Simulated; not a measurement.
**CuS, one cell by several methods**

```
Cu S
1.0
     3.61781    0.00000    0.00000
    -1.80891    3.13312    0.00000
     0.00000    0.00000    6.24670
Cu S
2 2
Direct
  0.33333 0.66667 0.00772
  0.66667 0.33333 0.50772
  0.33333 0.66667 0.36828
  0.66667 0.33333 0.86828
```

Atoms are numbered in the order listed.

The cell was built from the wurtzite type and relaxed in the same program, and has space group P6_3mc; it needn't be a known or the stable phase.

Levels of theory: DFT, PBE, PAW with the program's default frozen-core files, scalar-relativistic; DFT, PBE, all-electron PAW with datasets made for the crystal, scalar-relativistic; DFT, PBE, all-electron LAPW, scalar-relativistic.

For PAW: a Γ-centred 10×10×6 k mesh, Fermi–Dirac smearing of 0.03 eV, cutoff 420 eV, no spin polarisation. The crystal-made all-electron datasets (AE datasets) take a cutoff of 300 eV at this cell. LAPW targets a basis error of 1 meV/atom. The runs share mesh, smearing and spin set-up. Plane-wave (PAW) pressures include the program's estimate of the Pulay term.

Stress and pressure are positive in compression.

In a metal, gradients converge slowly with the k mesh: the values move by tens of per cent from one mesh to another, at times in sign, so only the comparison on one mesh counts.

Levels count from the Fermi level.

```csv
quantity,PAW,AE datasets,LAPW
pressure (GPa),0.01,0.02,0.02
highest filled level at A (eV),-1.169,-1.169,-1.169
lowest empty level at A (eV),0.719,0.718,0.718
highest filled level at Γ (eV),-2.349,-2.348,-2.347
lowest empty level at Γ (eV),0.216,0.215,0.215
highest filled level at M (eV),-0.601,-0.601,-0.601
lowest empty level at M (eV),0.302,0.302,0.302
field gradient Vzz at Cu1 (10²¹ V/m²),-2.12,-2.15,–
field gradient Vzz at S3 (10²¹ V/m²),-2.96,-2.97,–
```

PAW's pressure differs from the LAPW value by -0.02 GPa. Datasets made for the crystal and LAPW share parts of one code, so their agreement isn't an independent check.

Timing: 3 timed runs behind this (inputs of 4 atoms) took 54 s to 2.4 min of wall time each, on one thread (processor not recorded). The program was a development build.
